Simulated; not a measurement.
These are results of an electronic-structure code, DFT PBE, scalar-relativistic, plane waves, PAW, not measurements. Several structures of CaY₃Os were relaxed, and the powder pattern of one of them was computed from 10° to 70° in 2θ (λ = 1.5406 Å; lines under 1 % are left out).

Cu Kα1 powder pattern (kinematic, no thermal factors).
```csv
2θ (°),relative intensity
12.68,66
19.75,100
25.51,4
26.56,13
26.82,19
29.53,93
37.16,63
37.36,51
37.91,65
38.69,9
40.13,17
43.10,29
46.26,3
47.05,9
47.54,27
49.56,12
52.42,3
54.28,35
54.70,22
55.28,12
56.39,6
58.73,6
59.71,3
61.29,1
61.81,2
61.95,2
63.03,3
63.38,20
64.05,11
66.49,6
67.01,5
67.98,22
68.11,9
68.99,6
```

**Question.** Which structure gives it?
A.

```
Ca Y Os
1.0
     5.47303    0.00000    0.00000
     0.00000    5.47303    0.00000
     0.00000    0.00000    5.47303
Ca Y Os
1 3 1
Direct
  0.50000 0.50000 0.50000
  0.50000 0.00000 0.00000
  0.00000 0.00000 0.50000
  0.00000 0.50000 0.00000
  0.00000 0.00000 0.00000
```

B.

```
Ca Y Os
1.0
     7.70839    0.00000    0.00000
    -3.85419    6.67566    0.00000
     0.00000    0.00000    6.16113
Ca Y Os
2 6 2
Direct
  0.66667 0.33333 0.25000
  0.33333 0.66667 0.75000
  0.17013 0.82987 0.25000
  0.82987 0.65974 0.75000
  0.17013 0.34026 0.25000
  0.82987 0.17013 0.75000
  0.34026 0.17013 0.75000
  0.65974 0.82987 0.25000
  0.00000 0.00000 0.50000
  0.00000 0.00000 0.00000
```

C.

```
Ca Y Os
1.0
    -2.37135    2.37135    6.97682
     2.37135   -2.37135    6.97682
     2.37135    2.37135   -6.97682
Ca Y Os
1 3 1
Direct
  0.97052 0.97052 0.00000
  0.77976 0.27976 0.50000
  0.27976 0.77976 0.50000
  0.57773 0.57773 0.00000
  0.39240 0.39240 0.00000
```

**Answer.** C. Its strongest line, at 2θ = 19.75°, has d = λ/(2 sin θ) = 4.490 Å and is the (1 0 1) reflection of the conventional I4mm cell with a = 4.743 Å, c = 13.954 Å. The others have their strongest lines at 16.2° (A); 13.3° (B).

The cells needn't be stable.
